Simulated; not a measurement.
The elements of this relaxed trial crystal are hidden behind letters.

```
lattice vectors (Å)
   0.0000    5.4977    5.4977
   5.4977    0.0000    5.4977
   5.4977    5.4977    0.0000
fractional positions
X 0.5000 0.5000 0.5000
Z 0.5000 0.0000 0.5000
Z 0.5000 0.0000 0.0000
Z 0.0000 0.0000 0.5000
Z 0.0000 0.5000 0.0000
Z 0.0000 0.5000 0.5000
Z 0.5000 0.5000 0.0000
Q 0.8658 0.4025 0.8658
Q 0.1342 0.1342 0.1342
Q 0.8658 0.8658 0.8658
Q 0.5975 0.1342 0.1342
Q 0.8658 0.8658 0.4025
Q 0.4025 0.8658 0.8658
Q 0.1342 0.1342 0.5975
Q 0.1342 0.5975 0.1342
```

Computed with an electronic-structure code, DFT PBE, scalar-relativistic, plane waves, PAW. Plane waves to 420 eV, a 6×6×6 mesh through Γ for the 15-atom cell and 0.10 eV Gaussian smearing; no spin polarisation.

* Space group: Fm-3m (No. 225)
* Conventional cell: a = 10.995 Å
* Volume per atom: 22.16 Å³
* Density: 2.74 g/cm³
* Energy over the elements: +0.44 eV/atom
* Gap on the 6×6×6 mesh of the 15-atom cell: 0 eV (a metal)

Energies are uncorrected and count from the elements' standard states at the same level.

**Question.** X is an s-block element of period 6, Z is a p-block element of period 3 and Q is a p-block element of period 3. Which elements are they?

**Answer.** X = Cs, Z = Si, Q = P, so the formula is CsSi6P8. Density times volume gives a mean mass of 2.74 × 22.16/1.6605 = 36.6 u per atom, and this set has 36.6 u. Cs has 12 Si at 3.89 Å; Si is surrounded by 4 P at 2.33 Å, 2 Cs at 3.89 Å and 8 Si at 3.89 Å; P is surrounded by 3 Si at 2.33 Å. Other sets within the hints have nearly the same mass, so mass alone doesn't settle it; this one was computed.

An odd number of electrons in the primitive cell allows no gap without spin; a larger cell or a magnetic state could open one. The cell is a metal run without spin; a magnetic state may lie lower. A structure relaxed within its symmetry needn't be a true minimum.

Wall-clock times with 15 atoms in the input, where recorded: PBE single point, 24 s; PBE cell relaxation (2 runs), 2.2 to 3.2 min each. They ran on one thread of Intel Xeon at 2.5 GHz (Skylake/Cascade Lake). Launch command: `dft run input.yaml --threads 1 --pin off --max-ram 2560MiB --backend cpu --events-out ev --progress --plain --runs-dir out`. Each time covers all that its run computed. The hosts were shared with other jobs. The program was a development build.
